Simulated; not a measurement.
**MoPbO$_{4}$ (F-43m) at 3 levels of theory**

One geometry, relaxed with PBE; plane waves with PAW potentials, scalar-relativistic. No spin polarisation. Gaps are the least over mesh and band path; pressure is positive in compression, and isn't given for hybrids.

```xyz
6
Lattice="0.0000 4.8213 4.8213 4.8213 0.0000 4.8213 4.8213 4.8213 0.0000" Properties=species:S:1:pos:R:3 pbc="T T T"
Mo    7.2319    7.2319    7.2319
Pb    0.0000    0.0000    0.0000
O     6.2063    8.2575    6.2063
O     8.2575    6.2063    6.2063
O     6.2063    6.2063    8.2575
O     8.2575    8.2575    8.2575
```

| level | cutoff (eV) | k mesh | gap (eV) | pressure (GPa) |
| --- | --- | --- | --- | --- |
| PBE | 420 | 4×4×4 | 3.74 | 0.0 |

Q: What comes out on the same cell with r2SCAN, HSE06?

A:
```
 level  cutoff (eV)  k mesh  gap (eV)  pressure (GPa)
r2SCAN          500   4×4×4      4.05            -1.2
 HSE06          420   4×4×4      4.77               -
```

Spin-orbit coupling matters for the bands of heavy elements and is left out.

The cell was found from a structure generator's guess, not taken from experiment.

Wall-clock times with 6 atoms in the input, where recorded: PBE cell relaxation, 18 s; PBE single point, 1.8 min; r2SCAN single point, 2.7 min; HSE06 single point, 20 min. They ran on one thread of AMD EPYC 7R43 (Zen 3). This isn't a like-for-like benchmark. The hosts were shared, and the program was a development build.
